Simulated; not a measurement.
# Fe$_{3}$P: input and output

Input file of the program:

```yaml
crystal:
  lattice:
    - [4.0114, 0.0, 0.0]
    - [-2.0057, 3.473979, 0.0]
    - [0.0, 0.0, 7.044458]
  atoms:
    - { symbol: Fe, position: [0.0, 0.0, 0.2] }
    - { symbol: Fe, position: [0.0, 0.0, 0.8] }
    - { symbol: P, position: [0.3333, 0.6667, 0.29] }
    - { symbol: P, position: [0.6667, 0.3333, 0.71] }
    - { symbol: Fe, position: [0.3333, 0.6667, 0.58] }
    - { symbol: Fe, position: [0.6667, 0.3333, 0.42] }
    - { symbol: Fe, position: [0.3333, 0.6667, 0.96] }
    - { symbol: Fe, position: [0.6667, 0.3333, 0.04] }
  symmetry: { tolerance: 0.0003 }
kpoints:
  mp_grid: { grid: [10, 10, 5], shift: [0, 0, 0] }
magnetization:
  spin_polarized: false
scf:
  occupations: { method: fermi_dirac, width: 0.0799 }
  lower_state_search: "off"
  max_iter: 200
hamiltonian:
  pseudopotentials: { kind: paw }
  xc: pbe
basis:
  ecutwfc: 420
  fft_grid_basis: typed
output:
  forces: true
  stress: true
  eigenvalues: true
  bader: true
  populations: true
  elf: true
  write_potential: true
  volumetric_format: npy
  dos:
    e_range: [-12, 8]
    de: 0.05
    projected: { site_lists: { Fe: [Fe], P: [P] } }
checkpoint:
  read: saved_state
```

The saved state is an earlier solution for the same cell, perhaps on another mesh. 

Parts of the output:

```
Warning: the atoms were moved onto the symmetric positions of the space group found under crystal.symmetry.tolerance 3.0e-4 (fractional; no operation is sought that the atoms, as they stand in a round, miss by more than twice it, and no atom is moved by as much as it), and the run uses the moved positions.
Pseudopotentials: kind: paw
Pseudopotential: Fe, paw, valence charge 16, recommended cutoff 420 eV (normal), Fe.paw
Pseudopotential: P, paw, valence charge 5, recommended cutoff 420 eV (normal), P.paw
Functional definition: PBE
  exchange = pbe_x(kappa = kappa, mu = beta*pi^2/3)
  correlation = pbe_c(beta = beta)
Crystal: 8 atoms, lattice volume = 98.168 Å³
Basis set: ecut = 420 eV, 1943 PW (Γ), exchange–correlation on 54×54×96 points (8 copies of the dense FFT grid, shifted against one another)
Bands: 64, of which v1, the nominal top of the filled ones, is band 53 counted from 1 (52 counted from 0)
Symmetry: 12 space group operations
Space group: P-3m1 (ITA 164), of the structure as read, at distance tolerance 1.4e-3 Å
k-points: 58 of 500
Initial density: read from a saved state, or passed on in memory by an earlier SCF of this step, an earlier step, the calling program or the single point that the run made first
Functional: x = pbe(κ = 0.804, μ = 0.2195), c = pbe(β = 0.0667)
Free energy (F): -28393.5042 eV
Harris-Foulkes:  -28393.5042 eV  (|F-HF|=1.01e-8)
Internal energy: -28393.0906 eV  (E = F + TS)
E sigma→0 (E₀):  -28393.2974 eV
Entropy (-TS):   -0.4136 eV (-51.697 meV/atom)
Fermi energy:    16.0542 eV
--- Per-component energies (eV) ---
  E_band       = -1414.3271
  E_kinetic    = 2260.0485
  E_local      = -14834.7340  (includes V_loc(G=0)·N_el)
  E_nonlocal   = 1368.1389
  E_hartree    = 6315.3434
  E_xc         = -832.2330
  E_vxc        = -1035.1755  (∫ρ·V_xc dr)
  E_paw        = -9331.5996  (= ΣΔE_a)
  E_vpaw       = -1803.2985  (= ΣTr[D̂ρ^β])
  E_aug_tail   = 0.0051  (compensation charges beyond the density's cutoff)
  E_ewald      = -13338.0598
  E_smearing   = -0.4136  (= −TS)
--- Forces (eV/Å), atoms counted from 1 ---
  atom   1  Fe     0.0000     0.0000    -0.9050
  atom   2  Fe     0.0000     0.0000     0.9050
  atom   3  P      0.0000     0.0000    -1.6876
  atom   4  P      0.0000     0.0000     1.6876
  atom   5  Fe     0.0000     0.0000     2.8736
  atom   6  Fe     0.0000     0.0000    -2.8736
  atom   7  Fe     0.0000     0.0000     1.6018
  atom   8  Fe     0.0000     0.0000    -1.6018
--- Stress (GPa, compression-positive) ---
      -22.4271       0.0000       0.0000
        0.0000     -22.4271       0.0000
        0.0000       0.0000     -13.7567
  P = ⅓ Tr σ = -19.5370 GPa (-195.370 kbar)
--- Löwdin populations: 8 sites ---
  site symbol       q [e]
     0     Fe     15.7481
     1     Fe     15.7481
     2      P      5.1078
     3      P      5.1078
     4     Fe     15.7215
     5     Fe     15.7215
     6     Fe     15.7353
     7     Fe     15.7353
  spilling = 0.0130 (of n_electrons = 106.0000)
--- Bader charges: 8 sites ---
  site symbol  charge [e]  shift [e]
     0     Fe      0.2090     0.0036
     1     Fe      0.2090     0.0036
     2      P     -0.6145     0.0088
     3      P     -0.6145     0.0088
     4     Fe      0.2674     0.0035
     5     Fe      0.2674     0.0035
     6     Fe      0.1380     0.0017
     7     Fe      0.1380     0.0017
```

Origin: a known structure type with other elements, at an estimated volume, so it need not be a known compound. Caveats: no spin polarisation, so a magnetic state may lie lower; atoms or cell far from equilibrium.

The run behind this (8 atoms in its input) took 1.8 min of wall time on one thread (processor not recorded). The program was a development build.
